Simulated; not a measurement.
# Sn2Ge3Se5: the cost of one run

Method: DFT PBE, scalar-relativistic, plane waves, PAW.

### Step 1. The structure to begin with

Symmetry: I4/mmm, No. 139, tetragonal system. Conventional cell: a = 4.164 Å, b = 4.164 Å, c = 29.445 Å, α = 90.00°, β = 90.00°, γ = 90.00°. Around Sn (site symmetry 4mm) lie 6 Se at 2.94 Å. Ge (site symmetry 4mm) is surrounded by 6 Se at 2.94 Å. Ge (site symmetry 4/mmm) has 6 Se at 2.94 Å in its first shell of neighbours. Around Se (site symmetry 4mm) lie 5 Ge at 2.94 Å and 1 Sn at 2.94 Å. Se (site symmetry 4mm) is surrounded by 4 Sn at 2.94 Å and 2 Ge at 2.94 Å. Se (site symmetry 4/mmm) is surrounded by 4 Ge at 2.94 Å and 2 Sn at 2.94 Å.

As a file:

```cif
data_structure
_symmetry_space_group_name_H-M 'I4/mmm'
_symmetry_Int_Tables_number 139
_cell_length_a 4.1641
_cell_length_b 4.1641
_cell_length_c 29.4445
_cell_angle_alpha 90.000
_cell_angle_beta 90.000
_cell_angle_gamma 90.000
_cell_volume 510.56
loop_
_atom_site_label
_atom_site_type_symbol
_atom_site_symmetry_multiplicity
_atom_site_Wyckoff_symbol
_atom_site_fract_x
_atom_site_fract_y
_atom_site_fract_z
_atom_site_occupancy
Sn1 Sn 4 e 0.50000 0.50000 0.40000 1
Ge1 Ge 4 e 0.50000 0.50000 0.20000 1
Ge2 Ge 2 b 0.50000 0.50000 0.00000 1
Se1 Se 4 e 0.50000 0.50000 0.30000 1
Se2 Se 4 e 0.00000 0.00000 0.40000 1
Se3 Se 2 a 0.00000 0.00000 0.00000 1
```

The start is an ordering of an alloy on its end members' structure types: elements ordered on the sites of the SnSe type, Ge/Sn on Sn (I4/mmm, No. 139).

### Step 2. The guess as it stands, on a coarse mesh

input.yaml

```yaml
crystal:
  lattice:
    - [-2.08204169, 2.08204169, 14.722258]
    - [2.08204169, -2.08204169, 14.722258]
    - [2.08204169, 2.08204169, -14.722258]
  atoms:
    - { symbol: Sn, position: [0.9, 0.9, 0.0] }
    - { symbol: Sn, position: [0.1, 0.1, 0.0] }
    - { symbol: Ge, position: [0.7, 0.7, 0.0] }
    - { symbol: Ge, position: [0.3, 0.3, 0.0] }
    - { symbol: Ge, position: [0.5, 0.5, 0.0] }
    - { symbol: Se, position: [0.8, 0.8, 0.0] }
    - { symbol: Se, position: [0.4, 0.4, 0.0] }
    - { symbol: Se, position: [0.0, 0.0, 0.0] }
    - { symbol: Se, position: [0.6, 0.6, 0.0] }
    - { symbol: Se, position: [0.2, 0.2, 0.0] }
basis:
  ecutwfc: 420
kpoints:
  mp_grid: { grid: [6, 6, 6] }
hamiltonian:
  xc: pbe
scf:
  occupations: { method: gaussian, width: 0.1 }
  lower_state_search: "off"
output:
  forces: true
  stress: true
  eigenvalues: true
```

Started as:

```console
dft run input.yaml --threads 4 --pin off --max-ram 8192MiB --backend cpu --events-out ev --progress --plain --runs-dir out
```

What time and memory should one allow on 4 threads of Intel Xeon at 2.50GHz (Skylake/Cascade Lake), shared host?

About 43 s, with a peak of 1.1 GiB.
